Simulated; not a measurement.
A crystal relaxed with r2SCAN has space group I-42m (No. 121) and a = 5.260 Å, c = 10.440 Å.

```
atom  site       x       y       z
   B    2a  0.0000  0.0000  0.0000
  Xx    8i  0.2196  0.2196  0.1143
  Al    4d  0.0000  0.5000  0.2500
  Al    2b  0.5000  0.5000  0.0000
```

With r2SCAN the gap is 1.41 eV and direct, at Γ. The HSE06 gap is direct at Γ: 1.80 eV. Meshes: r2SCAN 8×8×8, HSE06 4×4×4.

Question: Which element is Xx?
A. P
B. Sb
C. Bi
D. As

Answer: A. Xx is P: Al₃BP₄ as one 8-atom ordering (I-42m) on the zincblende lattice. B has 4 P at 2.02 Å; P has 1 B at 2.02 Å and 3 Al at 2.35–2.40 Å; Al has 4 P at 2.35 Å; Al has 4 P at 2.40 Å.

The cell comes from a prototype generator: it can be a known phase or a hypothetical one. Spin polarisation is off.

The meshes of the hybrids are coarse, so their gaps aren't converged to the digits shown.

Run times: 6 timed runs behind this (inputs of 8 atoms) needed 16 s to 3.5 min of wall time each (median 38 s), on 4 threads of Intel Xeon at 2.5 GHz (Skylake/Cascade Lake). The hosts were shared, so the times are rough. The program was a development build.
